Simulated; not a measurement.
Computed with DFT PBE, scalar-relativistic, plane waves, PAW. Cutoff 420 eV, Γ-centred meshes of about 0.25 Å⁻¹ or finer for metals and 0.3 Å⁻¹ for insulators (2π included), Gaussian smearing. No spin polarisation.

These are static total energies at zero pressure.

Two relaxed structures of Ta5F2:

1.

Space group I4/mmm (No. 139). a = 3.245 Å, b = 3.245 Å, c = 26.294 Å, α = 90.00°, β = 90.00°, γ = 90.00°
```json
{"atom": "Ta", "site": "4e", "symmetry": "4mm", "x": "0.0000", "y": "0.0000", "z": "0.1298"}
{"atom": "Ta", "site": "4e", "symmetry": "4mm", "x": "0.5000", "y": "0.5000", "z": "0.0652"}
{"atom": "Ta", "site": "2a", "symmetry": "4/mmm", "x": "0.0000", "y": "0.0000", "z": "0.0000"}
{"atom": "F", "site": "4e", "symmetry": "4mm", "x": "0.0000", "y": "0.0000", "z": "0.2009"}
```

2.

Space group P-3m1 (No. 164). a = 2.935 Å, b = 2.935 Å, c = 16.118 Å, α = 90.00°, β = 90.00°, γ = 120.00°
```
atom  site  symmetry       x       y       z
  Ta    1a      -3m. 0.0000  0.0000  0.0000
  Ta    2d       3m. 0.3333  0.6667  0.1557
  Ta    2d       3m. 0.3333  0.6667  0.6887
   F    2d       3m. 0.6667  0.3333  0.5986
```

Question: Which is lower in energy, and by how much?

Answer: They are level within the accuracy (4 meV/atom apart, with cell 1 the lower in these runs). Cell 1 has space group I4/mmm (No. 139), 19.8 Å³/atom and no gap on its mesh; cell 2 has space group P-3m1 (No. 164), 17.2 Å³/atom and no gap. Counting Ta atoms around F (those within 1.25 times the shortest such distance or 1.15 times the sum of covalent radii, 1.27 where that leaves under three), cell 1 has F 1 and cell 2 has F 3. Both come from trial cells of a structure search.

For metals, differences of a few meV/atom aren't resolved. These runs have no spin–orbit coupling, which can matter for Ta. In I4/mmm, P-3m1 an odd number of electrons in the primitive cell allows no gap without spin; a larger cell or a magnetic state could open one. Trial moments fell under 0.15 μB along the way in I4/mmm and P-3m1; another start might hold them. With atoms moved at random, cell 1 came back. Cell 2 had no clear such test and can be a saddle point.

Wall-clock times with 7 atoms in the input, where recorded: PBE single point (4 runs), 11 to 98 s each; PBE cell relaxation (2 runs), 1.9 to 9.8 min each. They ran on one thread of Arm Neoverse V2. Launch command: `dft run input.yaml --threads 1 --pin off --max-ram 2560MiB --backend cpu --events-out ev --progress --plain --runs-dir out`. The times give a sense of scale, and aren't a controlled comparison. The hosts were shared, and the program was a development build.
